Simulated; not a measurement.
# ZnCl3: reading a single point

```xyz
16
Lattice="7.2405 0.0000 0.0000 0.0000 8.6471 0.0000 0.0000 0.0000 5.9283" Properties=species:S:1:pos:R:3 pbc="T T T"
Cl    0.4084    6.4706    2.0684
Cl    4.0286    6.4706    0.8958
Cl    3.2119    2.1471    5.0326
Cl    6.8321    2.1471    3.8599
Cl    1.2649    8.0859    5.0663
Cl    4.8852    8.0859    3.8261
Cl    2.3553    3.7623    2.1022
Cl    5.9756    3.7623    0.8620
Zn    6.9031    6.4853    5.7932
Zn    3.2828    6.4853    3.0993
Zn    3.9577    2.1618    2.8290
Zn    0.3374    2.1618    0.1352
Cl    1.2787    4.8873    5.0658
Cl    4.8989    4.8873    3.8267
Cl    2.3416    0.5638    2.1016
Cl    5.9618    0.5638    0.8626
```

Level: r2SCAN, no spin polarisation; 500 eV; 5×4×6 Γ-centred mesh; fermi-dirac occupations (width 0.1 eV); the program, fixed geometry.

(1) Where is the largest force?

(2) What happens at the Fermi level?

(3) Is it stable against the elements?

(4) Which element gives electrons and which takes them?

Origin: a known structure type with other elements, at an estimated volume, so it need not be a known compound. Caveats: many states at the Fermi level without spin polarisation, so a magnetic state may lie lower.

## Answers

(1) The largest is on Zn9 (and as large on other atoms): 0.62 eV/Å, components (0.57, -0.01, 0.24). It makes 48° with the line to a nearest neighbour, Cl1 at 2.33 Å.

(2) It is a metal, with about 23 states/eV a cell as the mean within 0.25 eV of the Fermi level, mostly Cl p (98 %).

(3) -0.52 eV an atom against the elements' usual phases (free molecules for gases, crystals otherwise, with no correction for O₂ or N₂), so it is bound against them; other compounds may still compete. Relaxing would lower it.

(4) Bader charges in e: Zn +1.24, Cl -0.41. In the mean Zn gives up most and Cl takes most.

Time and hardware: the run behind this (16 atoms in its input) needed 5.3 min of wall time on one thread (processor not recorded). The program was a development build.
